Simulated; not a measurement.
**Zn started in the widest void in rocksalt LiCl, 65 atoms, charge 0**

All numbers come from an electronic-structure code (PAW, plane waves, no spin–orbit coupling) at the single k point (¼, ¼, ¼) without its symmetry partners. The atoms were relaxed with PBEsol in a fixed cell; other functionals are single points on those atoms unless said otherwise. The valence top and gap of the host come from its small cell on a dense mesh, with the band extrema sought between the mesh points, lined up by the mean potential, PBEsol gap 6.34 eV, r²SCAN gap 7.46 eV.

Relaxed structure:

```cif
data_structure
_symmetry_space_group_name_H-M 'P 1'
_symmetry_Int_Tables_number 1
_cell_length_a 10.1327
_cell_length_b 10.1327
_cell_length_c 10.1327
_cell_angle_alpha 90.000
_cell_angle_beta 90.000
_cell_angle_gamma 90.000
_cell_volume 1040.34
loop_
_atom_site_label
_atom_site_type_symbol
_atom_site_fract_x
_atom_site_fract_y
_atom_site_fract_z
_atom_site_occupancy
Cl1 Cl 0.24516 0.99764 0.99694 1
Cl2 Cl 0.24277 0.99531 0.49665 1
Cl3 Cl 0.24277 0.49735 0.99460 1
Cl4 Cl 0.21093 0.50035 0.49966 1
Cl5 Cl 0.74830 0.99566 0.99497 1
Cl6 Cl 0.75331 0.99878 0.49635 1
Cl7 Cl 0.75331 0.49705 0.99807 1
Cl8 Cl 0.76812 0.49813 0.49742 1
Cl9 Cl 0.99740 0.24542 0.99694 1
Cl10 Cl 0.99504 0.24302 0.49665 1
Cl11 Cl 0.99542 0.74857 0.99497 1
Cl12 Cl 0.99850 0.75358 0.49635 1
Cl13 Cl 0.49710 0.24303 0.99460 1
Cl14 Cl 0.50011 0.21127 0.49964 1
Cl15 Cl 0.49680 0.75358 0.99807 1
Cl16 Cl 0.49791 0.76844 0.49746 1
Cl17 Cl 0.99740 0.99764 0.24472 1
Cl18 Cl 0.99542 0.99566 0.74786 1
Cl19 Cl 0.99504 0.49735 0.24232 1
Cl20 Cl 0.99850 0.49705 0.75287 1
Cl21 Cl 0.49710 0.99531 0.24233 1
Cl22 Cl 0.49680 0.99878 0.75287 1
Cl23 Cl 0.50012 0.50033 0.21053 1
Cl24 Cl 0.49790 0.49814 0.76772 1
Cl25 Cl 0.24944 0.24972 0.24901 1
Cl26 Cl 0.24737 0.24764 0.74517 1
Cl27 Cl 0.24738 0.74586 0.24694 1
Cl28 Cl 0.24605 0.74801 0.74730 1
Cl29 Cl 0.74562 0.24762 0.24692 1
Cl30 Cl 0.74775 0.24631 0.74731 1
Cl31 Cl 0.74775 0.74802 0.24560 1
Cl32 Cl 0.73996 0.74022 0.73952 1
Li1 Li 0.99724 0.99751 0.99680 1
Li2 Li 0.99898 0.99924 0.49580 1
Li3 Li 0.99896 0.49650 0.99852 1
Li4 Li 0.99060 0.49606 0.49536 1
Li5 Li 0.49624 0.99924 0.99854 1
Li6 Li 0.49583 0.99092 0.49539 1
Li7 Li 0.49580 0.49608 0.99019 1
Li8 Li 0.59828 0.59852 0.59783 1
Li9 Li 0.24750 0.24775 0.99679 1
Li10 Li 0.24399 0.24426 0.49756 1
Li11 Li 0.24508 0.74705 0.99842 1
Li12 Li 0.24638 0.74482 0.49619 1
Li13 Li 0.74679 0.24533 0.99842 1
Li14 Li 0.74457 0.24663 0.49619 1
Li15 Li 0.74628 0.74653 0.99740 1
Li16 Li 0.76652 0.76681 0.48235 1
Li17 Li 0.24751 0.99749 0.24706 1
Li18 Li 0.24508 0.99912 0.74635 1
Li19 Li 0.24399 0.49826 0.24355 1
Li20 Li 0.24637 0.49689 0.74412 1
Li21 Li 0.74680 0.99912 0.24463 1
Li22 Li 0.74628 0.99811 0.74583 1
Li23 Li 0.74457 0.49689 0.24592 1
Li24 Li 0.76653 0.48304 0.76611 1
Li25 Li 0.99723 0.24774 0.24704 1
Li26 Li 0.99886 0.24533 0.74635 1
Li27 Li 0.99886 0.74705 0.24463 1
Li28 Li 0.99784 0.74653 0.74583 1
Li29 Li 0.49801 0.24426 0.24355 1
Li30 Li 0.49663 0.24664 0.74413 1
Li31 Li 0.49664 0.74482 0.24594 1
Li32 Li 0.48280 0.76680 0.76609 1
Zn1 Zn 0.46563 0.46601 0.46525 1
```

Chemical potentials μ are those of reference phases of the elements at zero temperature by the same functional (the usual solids, diamond for C, grey Sn, and the molecules H2, N2, O2, F2, Cl2, Br2 and S8).

```tsv
functional	E(defect) − E(host) − Σ nμ + q·E_VBM (eV)	monopole (eV)	alignment (eV)	formation energy at E_F = VBM (eV)	moment (μB)	wall time, shared host
PBEsol	4.11	0.00	0.00	4.11	0 (no spin)	2.4 min on 8 threads of Neoverse-V1 (relaxation)
```

**Question.** Estimate the formation energy and moment that r²SCAN gives on these atoms.

**Answer.** 4.65 eV at E_F = VBM, moment 0 (no spin).

r²SCAN one-electron levels near the gap (the ten most localised at most), from the host's valence top:

| level (eV) | spin | filling | atoms sharing it | element of the atom with most weight |
| --- | --- | --- | --- | --- |
| -0.27 | both | 2.00 | 24.6 | spread |
| -0.25 | both | 2.00 | 28.6 | spread |
| -0.19 | both | 2.00 | 25.9 | spread |
| -0.19 | both | 2.00 | 25.9 | spread |
| -0.06 | both | 2.00 | 28.9 | spread |
| -0.06 | both | 2.00 | 28.9 | spread |
| -0.05 | both | 2.00 | 29.5 | spread |
| 0.04 | both | 2.00 | 30.1 | spread |
| 4.03 | both | 2.00 | 3.4 | Zn |
| 7.30 | both | 0.00 | 10.5 | Zn |

All elements are taken at their own reference at once; growth conditions shift these energies, within the limits that competing phases set.

One k point and a cell of this size can leave errors of several tenths of an eV in such numbers.
